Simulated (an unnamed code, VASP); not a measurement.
# Cross-check of Ga26MoN27 (Mo_Ga) between VASP and the unnamed code

Wanted: the spread between two codes on one cell, functional and k mesh. The cell is taken from a series of runs on this material, whose earlier steps may have relaxed, scaled, displaced or heated it; both programs get it as it stands.

Calculated with the unnamed code; plane waves, with VASP 6.6.1 beside it; r2SCAN.

## (1) The structure

The cell holds 54 atoms: 26 Ga, 27 N and 1 Mo. Its edges and angles: a = 9.542 Å, b = 9.542 Å, c = 9.542 Å, α = 60.0°, β = 60.0°, γ = 60.0°. It derives from GaN (GaN (F-43m)). Nearest the centre at fractional (0.333, 0.667, 0.667): Mo54 at 0.17 Å, N41 at 1.98 Å, N44 at 1.98 Å, N35 at 2.06 Å, N43 at 2.07 Å, Ga12 at 3.16 Å, Ga15 at 3.17 Å, Ga16 at 3.19 Å.

As a file:

```
Ga N Mo
1.0
     0.00000    6.74729    6.74729
     6.74729    0.00000    6.74729
     6.74729    6.74729    0.00000
Ga N Mo
26 27 1
Direct
  0.00112 0.99888 0.00064
  0.00086 0.99933 0.33347
  0.99749 0.00530 0.66619
  0.00118 0.33221 0.00060
  0.00075 0.33332 0.33337
  0.00246 0.33152 0.66737
  0.99774 0.66542 0.00394
  0.00073 0.66530 0.33332
  0.99638 0.66414 0.66634
  0.33407 0.99972 0.99953
  0.33355 0.00534 0.33010
  0.33489 0.99703 0.66752
  0.33556 0.33257 0.00099
  0.33475 0.33153 0.33507
  0.33529 0.33246 0.66792
  0.33550 0.66347 0.00109
  0.33374 0.66414 0.32896
  0.66702 0.00040 0.99964
  0.66805 0.99888 0.33373
  0.66691 0.99972 0.66670
  0.66812 0.33188 0.00074
  0.66799 0.33220 0.33379
  0.66836 0.33258 0.66819
  0.66703 0.66563 0.99963
  0.67135 0.66542 0.33034
  0.66849 0.66346 0.66812
  0.08433 0.08231 0.08383
  0.08380 0.08348 0.41643
  0.08463 0.08220 0.75104
  0.08473 0.41625 0.08325
  0.08464 0.41546 0.41726
  0.08492 0.41530 0.75068
  0.08467 0.74855 0.08316
  0.08395 0.74895 0.41656
  0.06885 0.75498 0.75333
  0.41740 0.08358 0.08215
  0.41841 0.08222 0.41724
  0.41734 0.08273 0.74994
  0.41822 0.41438 0.08570
  0.41805 0.41531 0.41754
  0.42026 0.41312 0.75291
  0.41741 0.74985 0.08160
  0.42074 0.75502 0.40140
  0.42045 0.74693 0.75303
  0.75125 0.08174 0.08386
  0.75121 0.08232 0.41695
  0.74954 0.08358 0.75001
  0.75122 0.41584 0.08384
  0.75063 0.41624 0.41735
  0.75309 0.41436 0.75084
  0.74986 0.75013 0.08247
  0.75056 0.74855 0.41728
  0.74901 0.74984 0.75001
  0.32155 0.68008 0.65403
```

## (2) the unnamed code: single point, r2SCAN

The unnamed code runs on its PAW soft_1 files.

With cell and atoms fixed, the geometry can't cause a difference; cores, projectors, grids and the points listed under the comparison can.

The input, input.yaml:

```yaml
crystal:
  checkpoint: "../q0_M1.relax.run"
  host: checkpoint
basis:
  ecutwfc: 500
  xc_grid: 2
hamiltonian:
  xc: r2scan
  pseudopotentials: { kind: paw, paw: { folder: soft_1 } }
kpoints:
  mp_grid: { grid: [2, 2, 2], shift: [0.5, 0.5, 0.5] }
magnetization:
  spin_polarized: true
  initial_magnetization: 1
  spin_locking: { lock_magnetization: hard }
scf:
  occupations: { method: fermi_dirac, width: 0.01 }
  max_iter: 60
output:
  forces: true
  eigenvalues: true
  charged_corrections:
    epsilon: 6.0
    static_epsilon: 10.56
    defect_position: [0.333333, 0.666667, 0.666667]
  eigenstates: { localisation: true }
  populations: true
  efg: {}
  band_densities: [{ bands: [v1, v1] }, { bands: [c1, c1] }]
  write_density: true
  write_potential: true
  volumetric_format: npy
checkpoint:
  read: "../q0_M1.relax.run"
  write: "../q0_M1.point.run"
  compress: false
  write_wavefunctions: false
  write_every: 100000
```

Launch:

```sh
dft run input.yaml --threads 8 --pin off --max-ram 15073MiB --backend cpu --events-out ev --progress --plain --runs-dir out
```

Numbers of over 12 decimals in the logs are rounded to 6 here.

Output:

```text
Warning: This run holds its total moment fixed (magnetization.spin_locking.lock_magnetization: hard) and mixes its density by anderson or broyden (scf.mixing.algorithm, typed or taken by auto). Slabs with a fixed moment have converged under broyden above another state at the same moment, at the default mixing steps and at smaller ones, and under scf.lower_state_search: standard, light or off a state that such a mixer [...]
crystal.checkpoint: the structure is that of <dir>, a `relax` run, at its step 10: its result, under r2scan at a charge of 0 e; 54 atoms read, 1 with a starting moment; crystal.structure_sha256 for this input is
Mo: output.efg is read without spin–orbit coupling, which moves field gradients at and beside such atoms by some per cent and up to a factor of two; PAW files take it under magnetization.noncollinear and magnetization.spin_orbit
Engine: dft, aarch64-unknown-linux-gnu
Pseudopotentials: kind: paw
Pseudopotential: Ga, paw, valence charge 13, recommended cutoff 500 eV (meta_gga), soft_1/Ga.paw
Pseudopotential: N, paw, valence charge 5, recommended cutoff 500 eV (meta_gga), soft_1/N.paw
Pseudopotential: Mo, paw, valence charge 14, recommended cutoff 500 eV (meta_gga), soft_1/Mo.paw
Functional definition: r2SCAN
  parameter k0 = 0.174
  parameter k1 = 0.065
  parameter a1 = 4.9479
  exchange = r2scan_x(k0 = k0, k1 = k1, a1 = a1)
  correlation = r2scan_c
Crystal: 54 atoms, lattice volume = 614.353 Å³
Basis set: ecut = 500 eV, 15593 PW (Γ), exchange–correlation on 144×144×144 points (8 copies of the dense FFT grid, shifted against one another)
Bands: 298, of which v1, the nominal top of the filled ones, is band 244 counted from 1 (243 counted from 0)
Symmetry: 1 space group operations
Space group: P1 (ITA 1), of the structure as read, at distance tolerance 8.5e-5 Å
Magnetic group: BNS 1.1 (UNI 1), of the structure as read, at distance tolerance 8.5e-5 Å
k-points: 4 of 8 (time reversal used)
Non-local potential: Ga, projectors of the file, l = 0: 2, l = 1: 2, l = 2: 3, l = 3: 1
Non-local potential: N, projectors of the file, l = 0: 2, l = 1: 2, l = 2: 1
Non-local potential: Mo, projectors of the file, l = 0: 3, l = 1: 2, l = 2: 2, l = 3: 1
PAW form: soft (Blöchl's): semilocal exchange-correlation on the pseudo side does not see the compensation charge
PAW frozen core: Ga, regenerated for the run's functional (the file was generated under x = pbe(κ = 0.804, μ = 0.219515), c = pbe(β = 0.066725))
PAW frozen core: N, regenerated for the run's functional (the file was generated under x = pbe(κ = 0.804, μ = 0.219515), c = pbe(β = 0.066725))
PAW frozen core: Mo, regenerated for the run's functional (the file was generated under x = pbe(κ = 0.804, μ = 0.219515), c = pbe(β = 0.066725))
PAW one-centre angular grid: Ga, 590 points (default); XC on 160 Gauss nodes
PAW one-centre angular grid: N, 302 points (default); XC on 160 Gauss nodes
PAW one-centre angular grid: Mo, 590 points (default); XC on 160 Gauss nodes
Initial density: read from a saved state, or passed on in memory by an earlier SCF of this step, an earlier step, the calling program or the single point that the run made first
Stability of the state it starts from, as read at its close in the collinear treatment: not read, because the mixer in use, unlike msr1, does not test its closes by its own steps (another_mixer); its run was given moments
Starting moments: Σ|m| = 1 μB on 1 of 54 sites; this step starts from the density that it was given
Initial wavefunctions: those read from a saved state, or passed on in memory by an earlier step or the calling program
Functional: x = r2scan, c = r2scan; τ floored in thin density (d = 2e-4 eV/Å³)
iter 1 solved again at ethr=9.69e-9 eV; its pass at ethr=3.10e-3 eV (dr2=4.72e-5 eV) is discarded
SCF iter   1: F=—  HF=-113935.726915 eV  |F-HF|=—  |Δ(HF+E_count)|=         —  Δρ=6.99e-5 (↑1.68e-6 ↓6.99e-5)  dr2=4.72e-5  dr2_τ=6.17e-7  dr2_m=6.94e-6  M=1.000 μB ∫|m|=1.866 μB  β_m=1.20  ethr=9.69e-9  ⟨swp⟩=1.0  Hψ=6624  notcnv=0
preconditioner: auto → Resta (q_TF=auto, 2.625 Å⁻¹)  ε∞=4.7  [insulator: Δε(μ)=0.052 eV  Ē_g=17.142 eV  σ=0.010 eV  W_gap=0.85  n_scr=168 (ndim 8)  ℏωp=32.8 eV  f_vac=0.001  D(μ)=4.49/eV (n_scr^D=14)  ε∞_Penn≈4.7]
spin=Collinear: Resta preconditioning applied to the charge; magnetization (m = ρ↑ − ρ↓) channel mixes plain (no charge-response kernel on spin).
[...]
k-point 2 ↑: bands = [... 240 lower, 9.2348, 9.3614, 11.5423, 11.6645, 13.1052, 13.3372, 13.5815, 13.6363, ... 50 higher]
  k-point 3 ↓: bands = [... 240 lower, 9.2318, 9.3475, 12.6550, 13.2027, 13.3849, 13.4920, 13.6586, 13.8567, ... 50 higher]
--- Löwdin populations: 54 sites ---
  site symbol       q [e]    m [muB]
     0     Ga     12.1667    -0.0045
     1      N      5.8065    -0.0055
     2     Ga     12.1663    -0.0043
     3      N      5.8078    -0.0103
     4     Ga     12.1945    -0.0010
     5      N      5.8076    -0.0108
     6     Ga     12.1666    -0.0038
     7      N      5.8077    -0.0032
     8     Ga     12.1702    -0.0048
     9      N      5.8065    -0.0054
    10     Ga     12.1686    -0.0060
    11      N      5.8076    -0.0075
    12     Ga     12.1849     0.0098
    13      N      5.8076    -0.0036
    14     Ga     12.1703    -0.0042
    15      N      5.8074    -0.0062
    16     Ga     12.1923     0.0038
    17      N      5.7384     0.0094
    18     Ga     12.1630    -0.0043
    19      N      5.8066    -0.0038
    20     Ga     12.1945    -0.0010
    21      N      5.8076    -0.0108
    22     Ga     12.1904    -0.0041
    23      N      5.8054     0.0015
[...]
46     Ga     12.1847     0.0003
    47      N      5.8095    -0.0062
    48     Ga     12.1606    -0.0030
    49      N      5.8042     0.0000
    50     Ga     12.1850     0.0098
    51      N      5.8076    -0.0036
    52     Ga     12.1845     0.0000
    53      N      5.8060    -0.0027
  spilling = 0.001732 (of n_electrons = 487.000000)
--- Band densities, each state counted as filled ---
  window                                       electrons  max residual (eV)  cut levels
  bands: [v1, v1]                    1.000000 + 1.000000             1.6e-4           0
  bands: [c1, c1]                    1.000000 + 1.000000             4.9e-4           0
```

Run time: 97 s. Hardware: 8 threads of Arm Neoverse V2, shared host; peak memory 8.2 GiB.

## (3) VASP: single point, r2SCAN

The same cell, functional, mesh and smearing now go to VASP, with its own data sets.

Lines of VASP's logs that name or quote its potential files are left out.

The input, INCAR:

```
SYSTEM = Ga26MoN27
PREC = Accurate
ENCUT = 580
EDIFF = 1E-06
NELM = 200
ISMEAR = -1
SIGMA = 0.01
LREAL = Auto
ALGO = Normal
METAGGA = R2SCAN
LASPH = .TRUE.
NBANDS = 282
ISPIN = 2
MAGMOM = -0 -0 0 -0 -0 -0 0 -0 0 -0 0 0 0 -0 0 0 0 -0 -0 -0 -0 -0 0 -0 0 0 -0 -0.01 -0.01 -0 -0 -0.01 -0 -0.01 0.01 -0 -0.01 0 -0.01 -0.01 -0.01 -0 0.01 -0.01 -0 -0 -0 -0 -0 -0.01 -0 -0 -0 0.66
LMAXMIX = 4
LORBIT = 11
LWAVE = .FALSE.
LCHARG = .FALSE.
ISIF = 2
ISYM = 0
NUPDOWN = 1
GGA_COMPAT = .FALSE.
LMIXTAU = .TRUE.
```

The input, POSCAR:

```
Ga26MoN27
1.0
    0.0000000000      6.7472908298      6.7472908298
    6.7472908298      0.0000000000      6.7472908298
    6.7472908298      6.7472908298      0.0000000000
Ga N Mo
26 27 1
Direct
    0.0011164473      0.9988812089      0.0006411230
    0.0008642501      0.9993269249      0.3334748789
    0.9974899378      0.0052999140      0.6661913130
    0.0011819404      0.3322118583      0.0005960464
    0.0007475904      0.3333176608      0.3333681795
    0.0024594999      0.3315178686      0.6673661313
    0.9977356528      0.6654189657      0.0039441391
    0.0007349717      0.6653045672      0.3333233688
    0.9963784358      0.6641366725      0.6663447184
    0.3340676181      0.9997231341      0.9995269803
    0.3335520235      0.0053375918      0.3301037167
    0.3348889723      0.9970314105      0.6675164716
    0.3355574216      0.3325736671      0.0009941900
    0.3347468048      0.3315289590      0.3350722920
    0.3352871529      0.3324593519      0.6679174856
    0.3355010565      0.6634662114      0.0010869083
    0.3337357615      0.6641367536      0.3289637304
    0.6670209937      0.0004040866      0.9996401081
    0.6680454103      0.9988820428      0.3337278961
    0.6669055625      0.9997214055      0.6666955394
    0.6681216960      0.3318831842      0.0007380419
    0.6679907051      0.3322035321      0.3337937690
    0.6683589273      0.3325769977      0.6681877784
    0.6670345613      0.6656288300      0.9996337014
    0.6713520335      0.6654213691      0.3303362910
    0.6684910758      0.6634570638      0.6681218328
    0.0843299049      0.0823134914      0.0838279371
    0.0838038315      0.0834834134      0.4164270111
    0.0846271504      0.0822024685      0.7510376075
    0.0847261121      0.4162472271      0.0832459395
    0.0846444770      0.4154552187      0.4172595843
    0.0849203444      0.4152997769      0.7506804449
    0.0846701512      0.7485512361      0.0831570665
    0.0839463058      0.7489540330      0.4165619971
    0.0688489823      0.7549842280      0.7533320454
    0.4173982663      0.0835750118      0.0821493469
    0.4184144100      0.0822193514      0.4172408740
    0.4173359564      0.0827345760      0.7499433713
    0.4182245597      0.4143759812      0.0857041327
    0.4180529509      0.4153146018      0.4175448628
    0.4202591876      0.4131179115      0.7529051971
    0.4174055543      0.7498455039      0.0816034614
    0.4207395885      0.7550166167      0.4013955960
    0.4204452520      0.7469287960      0.7530339453
    0.7512541742      0.0817365916      0.0838633737
    0.7512061260      0.0823180898      0.4169504823
    0.7495401945      0.0835751096      0.7500116877
    0.7512206520      0.4158428158      0.0838414290
    0.7506258425      0.4162433144      0.4173519766
    0.7530942224      0.4143647888      0.7508443908
    0.7498607081      0.7501259277      0.0824736600
    0.7505570906      0.7485522592      0.4172781778
    0.7490134887      0.7498402190      0.7500117734
    0.3215501367      0.6800757852      0.6540342726
```

The input, KPOINTS:

```
Points of the shifted mesh
8
Reciprocal
 0.2500000000  0.2500000000  0.2500000000 1
 0.2500000000  0.2500000000  0.7500000000 1
 0.2500000000  0.7500000000  0.2500000000 1
 0.2500000000  0.7500000000  0.7500000000 1
 0.7500000000  0.2500000000  0.2500000000 1
 0.7500000000  0.2500000000  0.7500000000 1
 0.7500000000  0.7500000000  0.2500000000 1
 0.7500000000  0.7500000000  0.7500000000 1
```

The projector-augmented-wave data sets are Ga_d, N and Mo_sv (PBE family, release 64).

Launch:

```sh
export OMP_NUM_THREADS=3
mpirun -np 1 vasp_std
```

Output:

```text
[banner, memory and clock lines left out]
running    1 mpi-ranks, on    1 nodes
[...]
Offloading initialized ...    1 GPUs detected
[...]
|                                                                             |
|               ----> ADVICE to this user running VASP <----                  |
|                                                                             |
|     You enforced a specific xc type in the INCAR file but a different       |
|     [... a line on the potential file left out ...]
|     I HOPE YOU KNOW WHAT YOU ARE DOING!                                     |
|                                                                             |

 LDA part: xc-table for (None), standard interpolation
 POSCAR, INCAR and KPOINTS ok, starting setup
[...]
entering main loop
       N       E                     dE             d eps       ncg     rms          rms(c)
DAV:   1     0.100553078886E+05    0.10055E+05   -0.18816E+05  9312   0.351E+03
DAV:   2     0.204785900102E+04   -0.80074E+04   -0.76296E+04  9024   0.104E+03
DAV:   3    -0.335238711973E+03   -0.23831E+04   -0.22552E+04 10680   0.366E+02
DAV:   4    -0.694305256624E+03   -0.35907E+03   -0.34647E+03  9856   0.140E+02
[...]
DAV:  22    -0.602104660399E+03   -0.10773E-04   -0.22390E-05 10544   0.270E-02    0.377E-03
DAV:  23    -0.602104665113E+03   -0.47146E-05   -0.22042E-05  9280   0.173E-02    0.378E-03
DAV:  24    -0.602104665718E+03   -0.60437E-06   -0.11360E-06  5504   0.159E-02
   1 F= -.60210467E+03 E0= -.60210344E+03  d E =-.244695E-02  mag=     1.0000
```

From OUTCAR (step 3):

```text
  FREE ENERGIE OF THE ION-ELECTRON SYSTEM (eV)
  ---------------------------------------------------
  free  energy   TOTEN  =      -602.1046657178 eV

  energy  without entropy=     -602.1022187641  energy(sigma->0) =     -602.10344224

 magnetization (x)
# of ion       s       p       d       tot
------------------------------------------
    1       -0.002  -0.001  -0.000  -0.003
    2       -0.002  -0.000  -0.000  -0.002
    3        0.004   0.005  -0.000   0.009
    4       -0.002  -0.000   0.000  -0.002
    5       -0.002  -0.000   0.000  -0.002
    6       -0.002  -0.001  -0.000  -0.004
    7        0.004   0.006   0.001   0.010
    8       -0.002  -0.000   0.000  -0.002
    9        0.003   0.006   0.001   0.009
   10       -0.002  -0.001  -0.000  -0.002
   11        0.004   0.005  -0.000   0.009
   12        0.001   0.002  -0.002   0.001
   13        0.001   0.003  -0.001   0.003
[...]
--------------------------------------------------
tot         -0.062   0.018   1.088   1.044

[... 1 further part left out ...]
```

The run ends at a pressure of 3.11 GPa, with forces up to 0.072 eV/Å.

## (4) Side by side

Known differences besides the potentials themselves: VASP starts from the moments at which the unnamed code ended; VASP keeps PBE cores, the unnamed code makes them for the functional; the cutoff is 500 eV in the unnamed code and 580 eV in VASP (PREC = Accurate, projectors in real space); site moments are counted in spheres of each program's own size. Total energies have different zeros and are not compared.

Compared:

```csv
quantity,unnamed code,VASP,difference
"total moment, fixed by the input (μB)",1.00,1.00,0.00
moment on Mo54 (μB),0.66,1.10,-0.44
```

The largest component of a force difference here is 32 meV/Å.

## (5) What came out

```json
{"difference in moment on Mo54 (single point, r2SCAN)": "-0.44 μB", "r.m.s. force difference (single point, r2SCAN)": "6.6 meV/Å"}
```

The r.m.s. force difference is 6.6 meV/Å (single point, r2SCAN), within the 12 meV/Å picked in this series as the mark of a large difference. How closely two codes agree says nothing of how well the functional describes the real material.

[Lines on the potential files, build, host, timing and source positions are cut from VASP's logs without a mark.]

[Logs are printed without paths, hosts, clocks, repeated set-up lines and the standing remarks that a program may print on its own settings, such as how far it seeks lower states.]

[Hosts, paths, dates, database ids (printed as entryN), source tags and the programs' standing remarks are cut or masked in the printed files.]

[VASP runs that did not converge can be left out without a line of their own.]
